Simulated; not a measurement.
**Vibrational response of HfH2**

Computed with DFT PBE, scalar-relativistic, plane waves, PAW. Settings: 420 eV plane-wave cutoff, Γ-centred 18×18×18 mesh, Fermi-Dirac smearing of 0.15 eV. No spin polarisation. Phonons by linear response, acoustic sum rule imposed.

The cell, relaxed at this level:
```yaml
crystal:
  lattice:
    - [-1.74059, 1.74059, 2.17070]
    - [1.74059, -1.74059, 2.17070]
    - [1.74059, 1.74059, -2.17070]
  atoms:
    - { symbol: Hf, position: [0.50000, 0.50000, 0.00000] }
    - { symbol: H, position: [0.25000, 0.75000, 0.50000] }
    - { symbol: H, position: [0.75000, 0.25000, 0.50000] }
```

The cell was found from a structure generator's guess, not taken from experiment. In a metal, frequencies depend on the k mesh and the smearing, soft modes most. Spin–orbit coupling is left out, which matters for heavy elements.

Optical modes at Γ:
```csv
frequency (meV),degeneracy
127.1,2
137.1,1
150.4,2
166.3,1
```

All 6 optical modes at Γ are real: no displacement of atoms at fixed cell lowers the energy to second order. Strains and modes at other wave vectors aren't tested by this run.

Cost: the PBE phonon run behind this took 2.7 min of wall time on one thread of Arm Neoverse V2, with a peak memory of 1.4 GiB. Launch command: `dft run input.yaml --threads 1 --pin off --max-ram 2560MiB --backend cpu --events-out ev --progress --plain --runs-dir out`. The host was shared with other jobs. The program was a development build.
